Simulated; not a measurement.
## Ge, fcc: geometry optimisation

Theory: DFT, RPBE, plane waves (420 eV) with PAW, scalar-relativistic. The PAW files were generated under PBE, with cores re-solved for the functional.

k-point mesh 13×13×13, Fermi-Dirac smearing 0.1 eV, no spin polarisation. Cell and atoms relax.

Starting structure:

```
CELL_PARAMETERS angstrom
0.00000 2.12674 2.12674
2.12674 0.00000 2.12674
2.12674 2.12674 0.00000
ATOMIC_POSITIONS crystal
Ge 0.00000 0.00000 0.00000
```

Question: What cell does the relaxation end in?

Answer: Fm-3m with a = 4.314 Å; 20.07 Å³ per atom against 19.24 at the start (4.3 %).

Question: How much energy does the relaxation gain?

Answer: 6.4 meV per atom.

Path of the relaxation (the plane waves are chosen anew near the end, which can shift the energy a little):

| step | E − E(final) (meV/atom) | V (Å³/atom) | P (GPa) | max force (eV/Å) |
| --- | --- | --- | --- | --- |
| 0 | 6.37 | 19.238 | 2.58 | 0.000 |
| 1 | 0.41 | 20.225 | -0.45 | 0.000 |
| 2 | 0.15 | 20.073 | -0.03 | 0.000 |
| 3 | 0.00 | 20.073 | -0.03 | 0.000 |

The RPBE relaxation behind this took 2.4 s of wall time on 2 threads (processor not recorded). The program was a development build.
